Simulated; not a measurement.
# Equation of state of yttrium, simple cubic

All numbers below come from DFT, BLYP, plane waves (420 eV) with PAW, scalar-relativistic. (PAW data from PBE, frozen cores regenerated.)

The cell is scaled uniformly from the relaxed one, with fractional coordinates and shape fixed. Energies are extrapolated to zero smearing, pressures are those at the given smearing. Magnetic state: spin not included.

```
V (Å³/atom)  E − E₀ (meV/atom)  P (GPa)
     32.275               41.5     3.74
     33.742               15.8     2.23
     35.209                2.7     0.98
     36.676                0.3    -0.07
     38.143                6.4    -0.94
     39.610               19.8    -1.66
     41.077               39.1    -2.28
```

Question: Fit a third-order Birch-Murnaghan equation.

Answer: V₀ = 36.32 Å³/atom, B₀ = 24 GPa, B₀′ = 3.7.

Timing: 7 timed runs behind this (BLYP equation of state) took 0.69 to 1 s of wall time each (median 0.73 s), on 2 threads of Arm Neoverse V1. The hosts were shared with other jobs. The program was a development build.
